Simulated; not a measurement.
**Two runs on BiRh**

The cell was built from the zincblende type and relaxed in the same program, and has space group F-43m; it needn't be a known or the stable phase.

First run: DFT, PBE, all-electron LAPW, Dirac equation with spin-orbit coupling.

Command: `dft run input.yaml --threads 1 --pin off --max-ram 2048MiB --backend cpu --events-out ev --progress --plain --runs-dir out` The run took 110 s on 1 thread of Intel(R) Xeon(R) 6975P-C (Granite Rapids), on a shared host.

```yaml
crystal:
  lattice:
    - [0.0, 3.0531315903, 3.0531315903]
    - [3.0531315903, 0.0, 3.0531315903]
    - [3.0531315903, 3.0531315903, 0.0]
  atoms:
    - { symbol: Rh, position: [0.0, 0.0, 0.0] }
    - { symbol: Bi, position: [0.25, 0.25, 0.25] }
kpoints:
  mp_grid: { grid: [9, 9, 9] }
  band_path:
    path:
      - [0.0, 0.0, 0.0]
      - [-0.5, -0.5, 0.0]
      - [-0.375, -0.375, 0.25]
      - [-0.375, 0.0, 0.375]
      - [0.0, 0.0, 0.0]
      - [0.0, 0.0, 0.5]
      - [-0.5, -0.25, 0.25]
      - [-0.5, -0.5, 0.0]
    npoints: 5
scf:
  occupations: { method: fermi_dirac, width: 0.05 }
hamiltonian:
  xc: pbe
  pseudopotentials: { kind: all_electron, lapw: { basis_error: 0.001 } }
output:
  forces: true
  stress: true
  eigenvalues: true
magnetization:
  noncollinear: true
  spin_orbit: true
```

Result: converged; pressure 0.21 GPa; no gap on the k mesh; 8 SCF iterations.

A second run of a changed input logged this at its end:

```
Error: YAML parse error: error: line 35 column 1: unknown variant `2.5`, expected one of low, medium, high
  --> <input>:35:1
   |
33 |   noncollinear: true
34 |   spin_orbit: true
35 | accuracy: 2.5
   | ^ unknown variant `2.5`, expected one of low, medium, high
```

What was wrong with the input?

A value of the wrong type, by this change (others could give a like log):
```diff
@@ -22,4 +22,5 @@
 scf:
   occupations: { method: fermi_dirac, width: 0.05 }
+  max_iter: 75
 hamiltonian:
   xc: pbe
@@ -32,3 +33,4 @@
   noncollinear: true
   spin_orbit: true
+accuracy: 2.5
```
